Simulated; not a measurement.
Trial structure of Zn₃Se, not yet relaxed:

```cif
data_structure
_symmetry_space_group_name_H-M 'P 1'
_symmetry_Int_Tables_number 1
_cell_length_a 4.1868
_cell_length_b 4.1868
_cell_length_c 4.1868
_cell_angle_alpha 90.000
_cell_angle_beta 90.000
_cell_angle_gamma 90.000
_cell_volume 73.39
loop_
_atom_site_label
_atom_site_type_symbol
_atom_site_fract_x
_atom_site_fract_y
_atom_site_fract_z
_atom_site_occupancy
Zn1 Zn 0.50000 0.00000 0.50000 1
Zn2 Zn 0.00000 0.50000 0.50000 1
Zn3 Zn 0.50000 0.50000 0.00000 1
Se1 Se 0.00000 0.00000 0.00000 1
```

These are results of DFT PBE, scalar-relativistic, plane waves, PAW, not measurements. Settings: cutoff 420 eV, Γ-centred mesh 4×4×4 on the computed 4-atom cell, Gaussian smearing of 0.10 eV; no spin polarisation.

Energies over the elements count from the elements' standard structures at the same level, with no fitted energy shifts.

Problem. What does a single point on this coarse mesh give?

Solution. The pressure is -2.1 GPa (it wants to contract), the largest force is 0.00 eV/Å (symmetry fixes the atoms), and the energy is +0.10 eV/atom against the elements. The shortest distance is 2.96 Å.

Problem. Is it a good guess?

Solution. A good one: relaxing gains under 0.1 eV/atom (the start's value is from the coarse mesh, so the gain is rough) in 4 ionic steps and ends at +0.14 eV/atom on the finer mesh. The symmetry stays Pm-3m (No. 221). The volume per atom shrinks by 3.0 %, from 18.3 to 17.8 Å³. The shortest distance goes from 2.96 Å (Zn–Se and Zn–Zn) to 2.93 Å (Zn–Se and Zn–Zn). Conventional cell: a = 4.145 Å. Zn is surrounded by 4 Se at 2.93 Å and 8 Zn at 2.93 Å; around Se lie 12 Zn at 2.93 Å.

The last run used a 12×12×12 mesh for its 4-atom cell and Gaussian smearing of 0.10 eV. The reference form of Se is held partly by dispersion forces, which this level lacks. The relaxation can't lower the symmetry of the start, and the grade says only how near the guess is to its own end. Symmetry constrained the relaxation, so the result can be a saddle point. Another cell of Zn3Se relaxed alike, in P6_3/mmc, lies 97 meV/atom lower, so this cell isn't the stable form at this level.

Wall times, where recorded: PBE single point (4 atoms), 1.7 s; PBE cell relaxation (2 runs, 4 to 8 atoms), 50 s to 3.3 min each. They ran on one thread of Arm Neoverse V2. Launch command: `dft run input.yaml --threads 1 --pin off --max-ram 2560MiB --backend cpu --events-out ev --progress --plain --runs-dir out`. The times give a sense of scale, and aren't a controlled comparison. The hosts were shared with other jobs. The program was a development build.
